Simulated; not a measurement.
# LuAu: checking an input

LuAu is taken as a randomly packed, unrelaxed cell, 2 atoms in the cell.

These are results of an electronic-structure code, DFT, PBE, PAW, plane waves, scalar-relativistic, not measurements.

```yaml
crystal:
  lattice:
    - [3.392406, 0.038187, 0.143314]
    - [-0.157027, 3.603013, 0.540203]
    - [-0.36302, 0.006725, 3.876554]
  atoms:
    - { symbol: Au, position: [0.164804, 0.139636, 0.71162] }
    - { symbol: Lu, position: [0.67143, 0.744475, 0.257337] }
hamiltonian:
  xc: pbe
  pseudopotentials: { kind: paw }
basis:
  ecutwfc: 420
kpoints:
  mp_grid: { grid: [8, 7, 7] }
scf:
  occupations: { method: gaussian, width: 0.1 }
  lower_state_search: "off"
  n_extra_bands: 0
  max_iter: 70
output:
  forces: true
  stress: true
```

Launched as:
```sh
dft run input.yaml --threads 2 --pin off --max-ram 5120MiB --backend cpu --events-out ev --progress --plain --runs-dir out
```

Machine: 2 threads of Arm Neoverse V1, with other jobs on the host.

**Question.** Does the program run this input?

**Answer.** No, it refuses it: inconsistent input (scf.n_extra_bands, scf.occupations.method): n_bands = 22 leaves no empty band above the 22 bands per channel that the deck's 44 electrons occupy, and the occupations search for the Fermi level (a smearing at a finite width, or tetrahedra): a level found among occupied bands alone can fill a metal as an insulator [...]

**Question.** What has to change?

**Answer.** The setting at fault is “0 bands beyond the filled ones”: with Gaussian smearing of 0.1 eV and the automatic number of bands the same cell converges in 7 iterations, with no gap on the k-mesh. Changes that cure it: 12 bands beyond the filled ones (7 iterations).
